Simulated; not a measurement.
Recipe of this trial structure of Ta5Cu: species swapped into a database cell of Hf5Pb (P4/mmm, No. 123), with Ta on the Hf sites and Cu on the Pb sites. Its size is a rough estimate.

```yaml
crystal:
  lattice:
    - [2.89205, 0.00000, 0.00000]
    - [0.00000, 2.89205, 0.00000]
    - [0.00000, 0.00000, 12.25062]
  atoms:
    - { symbol: Ta, position: [0.50000, 0.50000, 0.33448] }
    - { symbol: Ta, position: [0.50000, 0.50000, 0.66552] }
    - { symbol: Ta, position: [0.00000, 0.00000, 0.17599] }
    - { symbol: Ta, position: [0.00000, 0.00000, 0.82401] }
    - { symbol: Ta, position: [0.00000, 0.00000, 0.50000] }
    - { symbol: Cu, position: [0.50000, 0.50000, 0.00000] }
```

Computed with an electronic-structure code, DFT PBE, scalar-relativistic, plane waves, PAW. Cutoff 420 eV, Gaussian smearing, Γ-centred meshes. Cell and atoms relax first on a coarse mesh, the cell is then made exact in the group found at 0.06 to 0.08 Å, and last on a converged mesh; the steps can't lower the symmetry of their start. No spin polarisation.

A guess keeps its type if space group and coordination stay and the shape of the cell changes little (axis ratios within about 15 %, angles within 6°); the volume may change.

Question: Will the relaxed cell still be of the starting type?

Answer: It keeps its type. The symmetry stays P4/mmm (No. 123). The volume per atom grows by 2.2 %, from 17.1 to 17.4 Å³. The shortest distance goes from 2.82 Å (Ta–Ta) to 2.78 Å (Cu–Cu and Ta–Ta). The ratio c/a of the conventional cell changes by a factor of 1.15. Counting neighbours within 15 % of an atom's shortest distance, the start has Cu 12, Ta 12 and the end Cu 12, Ta 12.

The last run used a 12×12×4 mesh (in the run's order of axes) for its 6-atom cell and Gaussian smearing of 0.10 eV. These runs have no spin–orbit coupling, which can matter for Ta. Symmetry constrained the relaxation, so the result can be a saddle point. Another cell of the same search, in P4/nmm, lies 104 meV/atom lower, so this cell isn't the stable form at this level.

Time and hardware: 3 of the runs behind this (PBE cell relaxation; inputs of 6 to 12 atoms) took 2.3 to 7.6 min of wall time each, on one thread of Intel Xeon at 2.5 GHz (Skylake/Cascade Lake). Launch command: `dft run input.yaml --threads 1 --pin off --max-ram 2560MiB --backend cpu --events-out ev --progress --plain --runs-dir out`. The hosts were shared with other jobs. The program was a development build.
